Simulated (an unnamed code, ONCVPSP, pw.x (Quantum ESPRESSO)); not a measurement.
What a changed setting does to a pw.x run (fcc Ru)

Potential: optimised norm-conserving Vanderbilt (ONCV), ONCVPSP 4.0.1.1 (patched build), PBE; core [Ar] 3d10, reference 4s2 4p6 4d7 5s0.5; waves: 4s+5s: rc 1.75 bohr, ncon 4, nbas 7, qcut 5.7 1/bohr, 2 projectors; 4p: rc 1.65 bohr, ncon 4, nbas 7, qcut 6.9 1/bohr, 1 projector; 4d: rc 2.00 bohr, ncon 3, nbas 8, qcut 6.8 1/bohr, 1 projector; local part: polynomial inside 0.86 bohr (lpopt 5, dvloc0 1 Ha); core correction: Teter function, fcfact 5.25, rcfact 1.05.

The reference run (k-mesh 15³, cutoffs 50/200 Ry, Fermi–Dirac 0.01 Ry, mixing_beta 0.4, conv_thr 1e-9, no spin) gives -3.60 GPa at 13.814 Å³/atom, where all-electron LAPW gives 0.83 GPa. This run, with its own iteration cap, changes ecutwfc (ecutrho with it) to 8, a wrong or extreme entry chosen on purpose.

```
&control
  calculation='scf', prefix='x', pseudo_dir='./', outdir='./tmp', tstress=.true., disk_io='none'
/
&system
  ibrav=0, nat=1, ntyp=1, ecutwfc=8, ecutrho=32, nbnd=16,
  occupations='smearing', smearing='fd', degauss=0.01
/
&electrons
  conv_thr=1e-09, mixing_beta=0.4, electron_maxstep=70
/
ATOMIC_SPECIES
Ru 1.0 Ru.UPF
CELL_PARAMETERS angstrom
  0.00000000 1.90442183 1.90442183
  1.90442183 0.00000000 1.90442183
  1.90442183 1.90442183 0.00000000
ATOMIC_POSITIONS crystal
Ru 0.0000 0.0000 0.0000
K_POINTS automatic
15 15 15 0 0 0
```

```bash
pw.x < Ru.scf.in > Ru.scf.out
```

How does the run end?

It stops with "cdiaghg: S matrix not positive definite". For a norm-conserving file S is the identity; the message here most likely means that the Davidson subspace became linearly dependent in so small a basis.

```
Message from routine setup:
     using ibrav=0 with symmetry is DISCOURAGED, use correct ibrav instead
     lattice parameter (alat)  =       5.0895  a.u.
     unit-cell volume          =      93.2215 (a.u.)^3
     number of electrons       =        16.00
     number of Kohn-Sham states=           16
     kinetic-energy cutoff     =       8.0000  Ry
     charge density cutoff     =      32.0000  Ry
     scf convergence threshold =      1.0E-09
     Exchange-correlation= PBE
     number of k points=   120  Fermi-Dirac smearing, width (Ry)=  0.0100
     iteration #  1     ecut=     8.00 Ry     beta= 0.40
     Error in routine cdiaghg (62):
     S matrix not positive definite
```

The run took about 0.2 s on one core of a shared host (Neoverse-N1, 64 threads, 124 GiB, load 59).

The version of Quantum ESPRESSO was 7.5.
